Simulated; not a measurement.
Energy ranking of Ta4Ge structures

These are results of DFT PBE, scalar-relativistic, plane waves, PAW, not measurements. All cells share a 420 eV cutoff and Γ-centred k meshes spaced at most about 0.3 Å⁻¹ (about 0.25 or finer for metals, 2π included). No spin polarisation.

Formation energies are uncorrected and refer to the elements' standard structures at the same level.

Temperature and zero-point effects are left out. Larger cells and other orderings weren't all tried, so the list isn't exhaustive. These runs have no spin–orbit coupling, which can matter for Ta.

Invented guesses were relaxed alike, and ends that match in structure were merged. ΔE counts from the first row. Coordination counts Ta atoms around Ge (those within 1.25 times the shortest such distance or 1.15 times the sum of covalent radii; a plus sign parts nearer from farther groups). The ends were matched against large subsets of the Crystallography Open Database and the Materials Project, so a missing match doesn't prove that a structure is unreported.

| # | reached from | type and space group | atoms | Å³/atom | coordination | ΔE (meV/atom) | gap on mesh (eV) | in databases |
| --- | --- | --- | --- | --- | --- | --- | --- | --- |
| 1 | a cell proposed by chemical analogy | I4/mmm (No. 139) | 5 | 17.6 | Ge 10 | 0 | 0.00 | no match |
| 2 | a cell proposed by chemical analogy | I4/m (No. 87) | 5 | 17.9 | Ge 8+4 | 86 | 0.00 | no match |
| 3 | a cell proposed by chemical analogy | R-3m (No. 166) | 5 | 17.8 | Ge 8+6 | 176 | 0.00 | no match |

The lowest: Space group I4/mmm (No. 139), tetragonal, a = 3.405 Å, c = 15.146 Å. Ta on its first site is surrounded by 8 Ta at 2.86–2.90 Å, 1 Ge at 2.98 Å, 1 Ta at 3.17 Å and 4 Ta at 3.40 Å; around Ta on its second site lie 4 Ge at 2.80 Å, 5 Ta at 2.85–2.86 Å, 1 Ta at 3.17 Å and 4 Ta at 3.40 Å; Ge has 8 Ta at 2.80 Å, 2 Ta at 2.98 Å and 4 Ge at 3.40 Å. Its energy over the elements is −0.16 eV/atom. A negative formation energy is needed for stability but isn't enough: competing phases decide. An observed structure of this formula, if there is one, may be missing.

```
Ta Ge
1.0
    -1.70242    1.70242    7.57300
     1.70242   -1.70242    7.57300
     1.70242    1.70242   -7.57300
Ta Ge
4 1
Direct
  0.19642 0.19642 0.00000
  0.80358 0.80358 0.00000
  0.40599 0.40599 0.00000
  0.59401 0.59401 0.00000
  0.00000 0.00000 0.00000
```

The second: Space group I4/m (No. 87), tetragonal, a = 7.159 Å, c = 3.484 Å. Around Ta lie 6 Ta at 2.84–2.93 Å, 2 Ge at 2.84 Å, 3 Ta at 3.17 Å, 1 Ge at 3.25 Å and 2 Ta at 3.48 Å; Ge is surrounded by 8 Ta at 2.84 Å, 4 Ta at 3.25 Å and 2 Ge at 3.48 Å. Counting Ta atoms around Ge, the first has Ge 10 and the second has Ge 8+4. Cells relaxed within their symmetry can be saddle points.

```yaml
crystal:
  lattice:
    - [-3.57948, 3.57948, 1.74213]
    - [3.57948, -3.57948, 1.74213]
    - [3.57948, 3.57948, -1.74213]
  atoms:
    - { symbol: Ta, position: [0.40705, 0.79930, 0.20635] }
    - { symbol: Ta, position: [0.59295, 0.20070, 0.79365] }
    - { symbol: Ta, position: [0.20070, 0.40705, 0.60776] }
    - { symbol: Ta, position: [0.79930, 0.59295, 0.39224] }
    - { symbol: Ge, position: [0.00000, 0.00000, 0.00000] }
```

Some candidate types were left out of the draw beforehand, so a known form may be missing.
